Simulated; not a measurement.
**Cl started on a N site in wurtzite GaN, 96 atoms, charge +2**

All numbers come from an electronic-structure code (PAW, plane waves, no spin–orbit coupling) at the single k point (¼, ¼, ¼) without its symmetry partners. The atoms were relaxed with PBEsol in a fixed cell; other functionals are single points on those atoms unless said otherwise. The valence top and gap of the host come from its small cell on a dense mesh, with the band extrema sought between the mesh points, lined up by the mean potential, PBEsol gap 1.87 eV, HSE06 gap 3.19 eV, r²SCAN gap 2.35 eV. The charge correction uses an assumed dielectric constant of 9.5.

Cell: a = 9.548 Å, b = 11.025 Å, c = 10.371 Å, α = 90.00°, β = 90.00°, γ = 90.00°.

Nearest atoms after relaxation, from the placed atom (for vacancies from the middle of the vacant sites): Ga at 2.35 Å, Ga at 2.35 Å, Ga at 2.36 Å, Ga at 2.40 Å, N at 3.19 Å, N at 3.20 Å, N at 3.20 Å, N at 3.21 Å.

Chemical potentials μ are those of reference phases of the elements at zero temperature by the same functional (the usual solids, diamond for C, grey Sn, and the molecules H2, N2, O2, F2, Cl2, Br2 and S8).

```tsv
functional	E(defect) − E(host) − Σ nμ + q·E_VBM (eV)	monopole (eV)	alignment (eV)	formation energy at E_F = VBM (eV)	moment (μB)	wall time, shared host
PBEsol	-1.31	0.83	-0.05	-0.53	0 (no spin)	16 s on NVIDIA H100 (relaxation)
```

(1) Estimate the formation energy and moment that HSE06 gives on these atoms.

HSE06 one-electron levels near the gap (the ten most localised at most), from the host's valence top, not corrected for the charge's images:

```csv
level (eV),spin,filling,atoms sharing it,element of the atom with most weight
-0.13,both,2.00,53.9,spread
-0.03,both,2.00,54.7,spread
```

r²SCAN one-electron levels near the gap (the ten most localised at most), from the host's valence top, not corrected for the charge's images:

```csv
level (eV),spin,filling,atoms sharing it,element of the atom with most weight
-0.11,both,2.00,54.6,spread
-0.01,both,2.00,55.0,spread
```

All elements are taken at their own reference at once; growth conditions shift these energies, within the limits that competing phases set.

One k point and a cell of this size can leave errors of several tenths of an eV in such numbers.

Results:

(1) -1.85 eV at E_F = VBM (-2.65 eV before the monopole term 0.83 eV and the alignment -0.03 eV), moment 0 (no spin). r²SCAN gives -0.74 eV.
